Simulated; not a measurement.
All numbers below come from an electronic-structure code, DFT PBE, scalar-relativistic, plane waves, PAW. All cells share a 420 eV cutoff and Γ-centred k meshes spaced at most about 0.3 Å⁻¹ (about 0.25 or finer for metals, 2π included). Spin is collinear.

These are static total energies at zero pressure.

Two relaxed structures of Ti₃N₂O:

A. (parallel moments up to 0.3 μB)

Space group P-62m (No. 189). a = 4.999 Å, b = 4.999 Å, c = 2.730 Å, α = 90.00°, β = 90.00°, γ = 120.00°
```tsv
atom	site	symmetry	x	y	z
Ti	3f	m2m	0.3413	0.3413	0.0000
N	2d	-6..	0.6667	0.3333	0.5000
O	1b	-62m	0.0000	0.0000	0.5000
```

B. (parallel moments up to 0.3 μB)

Space group R32:H (No. 155). a = 4.997 Å, b = 4.997 Å, c = 8.187 Å, α = 90.00°, β = 90.00°, γ = 120.00°
```csv
atom,site,symmetry,x,y,z
Ti,9d,.2,0.3285,0.3285,0.0000
N,6c,3.,0.3333,0.6667,0.8351
O,3b,32,0.3333,0.6667,0.1667
```

Question: Which placement of the atoms is lower in energy, and by how much?

Answer: They are level within the accuracy (4 meV/atom apart, with A the lower in these runs). The two share one framework of sites and differ in which element sits where. A has N and O ordered on tungsten carbide sites, space group P-62m (No. 189), 9.8 Å³/atom and no gap on its mesh; B has N and O ordered on tungsten carbide sites, space group R32 (No. 155), 9.8 Å³/atom and no gap. Counting N or O atoms around Ti (for each partner element, those within 1.25 times its shortest distance or 1.15 times the sum of covalent radii, where it is the nearest in units of that sum or under 1.3), A and B both have Ti 6. Both come from invented guesses. The lowest form computed isn't among them: it has N and O ordered on rock salt sites, space group P-3m1 (No. 164), 9.7 Å³/atom and lies 173 meV/atom below the best shown.

For metals, differences of a few meV/atom aren't resolved. Another magnetic order may lie lower. Cells relaxed within their symmetry can be saddle points.
